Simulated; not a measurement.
Pressure against volume: LaAs

```yaml
crystal:
  lattice:
    - [0.00000, 3.40305, 3.40305]
    - [3.40305, 0.00000, 3.40305]
    - [3.40305, 3.40305, 0.00000]
  atoms:
    - { symbol: La, position: [0.00000, 0.00000, 0.00000] }
    - { symbol: As, position: [0.25000, 0.25000, 0.25000] }
```

The cell was built from the zincblende type and relaxed in the same program, and has space group F-43m; it needn't be a known or the stable phase.

No spin–orbit coupling, which matters for the heavy atoms here.

Methods: DFT, PBE, all-electron LAPW, scalar-relativistic; DFT, PBE, PAW with the program's default frozen-core files, scalar-relativistic.

For LAPW: a Γ-centred 10×10×10 k mesh, Fermi–Dirac smearing of 0.03 eV, basis error target 0.5 meV/atom, no spin polarisation. PAW takes a cutoff of 420 eV at this cell. The runs share mesh, smearing and spin set-up. Plane-wave (PAW) pressures include the program's estimate of the Pulay term.

The cell above is scaled evenly, with fractional coordinates and shape held.

```tsv
V/V(cell)	V (Å³/atom)	P, LAPW (GPa)	P, PAW (GPa)	gap on the k mesh, LAPW (eV)	free energy over the lowest listed, PAW (meV/atom)
0.9500	37.439	2.43	2.41	1.41	14.5
0.9750	38.425	1.17	1.16	1.44	3.6
1.0000	39.410	0.05	0.04	1.45	0.0
1.0250	40.395	?	?	?	?
1.0500	41.380	-1.81	-1.82	1.49	11.4
```

**Question.** Fill in the row V/V(cell) = 1.0250.

**Answer.** P, LAPW (GPa) = -0.93, P, PAW (GPa) = -0.94, gap on the k mesh, LAPW (eV) = 1.47, free energy over the lowest listed, PAW (meV/atom) = 2.8.

**Question.** What do Birch–Murnaghan fits to the pressures give?

**Answer.** LAPW: V0 = 39.46 Å³/atom, B0 = 42 GPa, B0′ = 3.9; PAW: V0 = 39.45 Å³/atom, B0 = 42 GPa, B0′ = 3.9.

PAW's V0 lies -0.03 % from the all-electron value and its B0 0.0 %. Symmetry fixes shape and coordinates here, so this is the relaxed modulus.

Time and hardware: 10 timed runs behind this (inputs of 2 atoms) took 8.5 to 45 s of wall time each (median 29 s), on one thread of Arm Neoverse V2. Launch command: `dft run input.yaml --threads 1 --pin off --max-ram 2048MiB --backend cpu --events-out ev --progress --plain --runs-dir out`. The hosts were shared with other jobs. The program was a development build.
